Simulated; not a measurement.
The calculation used DFT PBE, scalar-relativistic, plane waves, PAW. All cells share a 420 eV cutoff and Γ-centred k meshes spaced at most about 0.3 Å⁻¹ (about 0.25 or finer for metals, 2π included). No spin polarisation.

These are static total energies at zero pressure.

Question: Which of these relaxed structures of SiB4W is the lowest in energy?
1.

```
Si B W
1.0
     3.83466    0.00000    0.00000
    -1.91733    3.32091    0.00000
     0.00000    0.00000    4.60205
Si B W
1 4 1
Direct
  0.00000 0.00000 0.00000
  0.33333 0.66667 0.30700
  0.33333 0.66667 0.69300
  0.66667 0.33333 0.69300
  0.66667 0.33333 0.30700
  0.00000 0.00000 0.50000
```

2.

```
Si B W
1.0
     2.99710    0.00000    0.00000
    -1.49855    2.59557    0.00000
     0.00000    0.00000    6.99452
Si B W
1 4 1
Cartesian
  0.0000 0.0000 3.4973
  0.0000 1.7304 5.2796
  0.0000 1.7304 1.7149
  1.4986 0.8652 5.2796
  1.4986 0.8652 1.7149
  0.0000 0.0000 0.0000
```

3.

```
Si B W
1.0
     2.92624    0.00000    0.00000
     0.00000    2.92624    0.00000
     0.00000    0.00000    6.64116
Si B W
1 4 1
Direct
  0.50000 0.50000 0.50000
  0.50000 0.00000 0.73859
  0.00000 0.50000 0.26141
  0.50000 0.00000 0.26141
  0.00000 0.50000 0.73859
  0.00000 0.00000 0.00000
```

Answer: 2. The next of these, cell 3, lies 173 meV/atom higher. Forms: cell 2 P6/mmm; cell 3 P4/mmm; cell 1 P6/mmm. Counting B or Si atoms around W (for each partner element, those within 1.25 times its shortest distance or 1.15 times the sum of covalent radii, where it is the nearest in units of that sum or under 1.3; a plus sign parts groups by distance over the sum of covalent radii): cell 2 has W 12+2; cell 3 has W 8; cell 1 has W 2+12. Cell 2 holds B–B nets (shortest 1.73 Å); cell 1 holds B–B pairs (shortest 1.78 Å) (bonds between like non-metal atoms; other contacts aren't counted). All come from invented guesses. Even the lowest of the cells shown lies +0.21 eV/atom against the elements.

Spin–orbit coupling, which can matter for W, is left out. Cells relaxed within their symmetry can be saddle points. Some types were kept out of the candidates beforehand, so the set may lack a known form.
